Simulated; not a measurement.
AlTeI2: settings compared

Run with:

```bash
dft run input.yaml --threads 1 --pin off --max-ram 2560MiB --backend cpu --events-out ev --progress --plain --runs-dir out
```

input.yaml:

```yaml
crystal:
  lattice:
    - [0.0, 4.163147, 0.0]
    - [8.247511, -2.081574, 0.0]
    - [2.128962, 0.0, -7.760873]
  atoms:
    - { symbol: Al, position: [0.00031, 0.00062, 0.7074] }
    - { symbol: Al, position: [0.99969, 0.99938, 0.2926] }
    - { symbol: I, position: [0.12782, 0.25564, 0.9322] }
    - { symbol: I, position: [0.87218, 0.74436, 0.0678] }
    - { symbol: I, position: [0.15473, 0.30946, 0.4143] }
    - { symbol: I, position: [0.84527, 0.69054, 0.5857] }
    - { symbol: Te, position: [0.4977, 0.9954, 0.707] }
    - { symbol: Te, position: [0.5023, 0.0046, 0.293] }
  symmetry: { tolerance: 0.0003 }
kpoints:
  mp_grid: { grid: [5, 5, 3], shift: [0, 0, 0] }
magnetization:
  spin_polarized: false
scf:
  occupations: { method: fermi_dirac }
hamiltonian:
  pseudopotentials: { kind: paw }
  xc: pbe
basis:
  ecutwfc: 420
output:
  forces: true
  stress: true
  eigenvalues: true
```

Origin of the cell: a known structure type with other elements, at an estimated volume, so it need not be a known compound.

The smearing width isn't typed, so it takes its default of 0.1 eV.

Output of this run (shortened):

```
Pseudopotentials: kind: paw
Pseudopotential: Al, paw, valence charge 3, recommended cutoff 420 eV (normal), Al.paw
Pseudopotential: I, paw, valence charge 17, recommended cutoff 420 eV (normal), I.paw
Pseudopotential: Te, paw, valence charge 16, recommended cutoff 420 eV (normal), Te.paw
Functional definition: PBE
  exchange = pbe_x(kappa = kappa, mu = beta*pi^2/3)
  correlation = pbe_c(beta = beta)
Crystal: 8 atoms, lattice volume = 266.474 Å³
Basis set: ecut = 420 eV, 5165 PW (Γ), exchange–correlation on 60×120×108 points (8 copies of the dense FFT grid, shifted against one another)
Bands: 64, of which v1, the nominal top of the filled ones, is band 53 counted from 1 (52 counted from 0)
Symmetry: 4 space group operations
Space group: C2/m (ITA 12), of the structure as read, at distance tolerance 1.9e-3 Å
[… 7 lines left out …]
Initial density: superposition of atomic densities (neutral atoms: chi_scale 0, normalization atom), corrected by the library's trained network
Functional: x = pbe(κ = 0.804, μ = 0.219515), c = pbe(β = 0.066725)
SCF iter   1: F=—  HF=-45079.370906 eV  Δρ=3.39e-3  dr2=7.25e-2  defer=49
SCF iter   2: F=—  HF=-45079.366745 eV  Δρ=1.62e-3  dr2=9.72e-3  defer=57
SCF iter   3: F=—  HF=-45079.365701 eV  Δρ=6.94e-4  dr2=3.42e-3  defer=57
SCF iter   4: F=—  HF=-45079.365117 eV  Δρ=3.25e-4  dr2=6.68e-4  defer=57
SCF iter   5: F=—  HF=-45079.364979 eV  Δρ=8.47e-5  dr2=7.85e-5  defer=57
SCF iter   6: F=—  HF=-45079.364886 eV  Δρ=2.95e-5  dr2=8.36e-6  defer=57
SCF iter   7: F=—  HF=-45079.364884 eV  Δρ=1.37e-5  dr2=1.03e-6  defer=57
SCF iter   8: F=—  HF=-45079.364884 eV  Δρ=6.60e-6  dr2=3.81e-7  defer=57
SCF iter   9: F=-45079.364884 eV  HF=-45079.364884 eV  Δρ=2.71e-6  dr2=5.33e-8
SCF 1 converged in 9 iterations: F = -45079.364884 eV  dr2 = 5.33e-8
SCF converged after 9 iterations
Free energy (F): -45079.364884 eV
Harris-Foulkes:  -45079.364884 eV  (|F-HF|=4.04e-8)
Internal energy: -45079.159028 eV  (E = F + TS)
E sigma→0 (E₀):  -45079.261956 eV
Entropy (-TS):   -0.205857 eV (-25.732 meV/atom)
Fermi energy:    6.253879 eV
--- Per-component energies (eV) ---
  E_band       = -2087.854752
  E_kinetic    = 1184.112826
  E_local      = -11593.395783  (includes V_loc(G=0)·N_el)
  E_nonlocal   = -959.191024
  E_hartree    = 6250.256599
  E_xc         = -847.157193
  E_vxc        = -789.291187  (∫ρ·V_xc dr)
  E_paw        = -29523.928388  (= ΣΔE_a)
  E_vpaw       = -2430.610010  (= ΣTr[D̂ρ^β])
  E_aug_tail   = -0.000400  (compensation charges beyond the density's cutoff)
  E_ewald      = -9589.855666
  E_smearing   = -0.205857  (= −TS)
  Σ components = -45079.364884   (vs F -45079.364884, Δ=0.00e0)
--- Forces (eV/Å), atoms counted from 1 ---
  atom   1  Al     0.651577    -0.000000    -0.816215
  atom   2  Al    -0.651577     0.000000     0.816215
  atom   3  I     -0.148346     0.000000     0.031659
  atom   4  I      0.148346    -0.000000    -0.031659
  atom   5  I     -0.029607     0.000000    -0.091130
  atom   6  I      0.029607    -0.000000     0.091130
  atom   7  Te    -0.162190     0.000000    -0.543312
  atom   8  Te     0.162190    -0.000000     0.543312
  max |Σ_I F_I| component: 0.00e0 eV/Å
--- Stress (GPa, compression-positive) ---
       -0.306569       0.000001      -0.597531
        0.000001      48.322288       0.000000
       -0.597531       0.000000       1.432781
  P = ⅓ Tr σ = 16.4828 GPa (164.828 kbar)
```

The same input was run again with these changes:

1. `kpoints.mp_grid.grid` [5, 5, 3] → [6, 6, 4]
2. `scf.occupations.width` default → 0.05; `scf.n_extra_bands` default → 1; `kpoints.mp_grid.grid` [5, 5, 3] → [6, 6, 4]
3. `basis.ecutrho_ratio` default → 4
4. `hamiltonian.dispersion` default → d4

| run | end | SCF iterations | P (GPa) | max force component (eV/Å) | moment (μB) | ΔE(σ→0) (meV/atom) |
| --- | --- | --- | --- | --- | --- | --- |
| base | converged | 9 | 16.48 | 0.816 | – | 0 |
| 1 | converged | 9 | 16.49 | 0.814 | – | 1.19 |
| 2 | converged | 10 | 16.40 | 0.814 | – | 2.47 |
| 3 | converged | 9 | 16.48 | 0.816 | – | 0.00 |
| 4 | converged | 9 | 14.79 | 0.816 | – | – |

Energies are compared only where functional, datasets, charge and starting cell are the same.

Caveats of the base run: no spin-orbit coupling, though heavy elements are present; the k mesh is coarse if the cell is a metal.

The base run took 19 s on 1 thread of Intel(R) Xeon(R) Platinum 8375C CPU @ 2.90GHz (Ice Lake), with other jobs on the host, peak memory 0.71 GiB, from the program's own first density.
